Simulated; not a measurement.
Computed with an electronic-structure code, DFT PBE, scalar-relativistic, plane waves, PAW. Settings: cutoff 420 eV, Γ-centred meshes spaced at most about 0.3 Å⁻¹, and about 0.25 Å⁻¹ or finer for metals (2π included), Gaussian smearing. No spin polarisation in the final relaxations.

Temperature and zero-point effects are left out. All come from trial cells, and lower structures may exist.

Question: Which of these relaxed structures of Si2IrPd2 is the lowest in energy?
A.

```
CELL_PARAMETERS angstrom
3.80453 0.00000 0.00000
0.00000 3.80453 0.00000
0.00000 0.00000 5.34669
ATOMIC_POSITIONS crystal
Si 0.00000 0.50000 0.50000
Si 0.50000 0.00000 0.50000
Pd 0.50000 0.50000 0.23491
Pd 0.50000 0.50000 0.76509
Ir 0.00000 0.00000 0.00000
```

B.

```
CELL_PARAMETERS angstrom
3.70120 0.00000 0.00000
0.00000 3.70120 0.00000
0.00000 0.00000 5.49844
ATOMIC_POSITIONS crystal
Si 0.50000 0.50000 0.79725
Si 0.50000 0.50000 0.20275
Pd 0.50000 0.00000 0.50000
Pd 0.00000 0.50000 0.50000
Ir 0.00000 0.00000 0.00000
```

C.

```
CELL_PARAMETERS angstrom
4.02836 0.00000 0.00000
-2.01418 3.48866 0.00000
0.00000 0.00000 5.33065
ATOMIC_POSITIONS crystal
Si 0.33333 0.66667 0.18783
Si 0.66667 0.33333 0.81217
Pd 0.33333 0.66667 0.66182
Pd 0.66667 0.33333 0.33818
Ir 0.00000 0.00000 0.00000
```

Answer: C. It has space group P-3m1 (No. 164); the next, B, with space group P4/mmm (No. 123), lies 0.51 eV/atom higher. Counting Si atoms around Ir and Pd (those within 1.25 times the shortest such distance or 1.15 times the sum of covalent radii, 1.27 where that leaves under three; a plus sign parts nearer from farther groups), the lowest has Pd 4+1, Ir 6 and the next has Pd 4, Ir 8. The next holds Si–Si pairs (shortest 2.23 Å); in the lowest the shortest Si–Si distance is 3.07 Å.

Spin–orbit coupling, which can matter for Ir, is left out. Cells relaxed within their symmetry can be saddle points. Some candidate types were left out of the draw beforehand, so a known form may be missing.

Timing: 3 of the runs behind this (PBE cell relaxation; inputs of 5 atoms) took 1.7 to 2.3 min of wall time each, on one thread of Intel Xeon at 2.7 GHz. Launch command: `dft run input.yaml --threads 1 --pin off --max-ram 2560MiB --backend cpu --events-out ev --progress --plain --runs-dir out`. The hosts were shared, and the program was a development build.
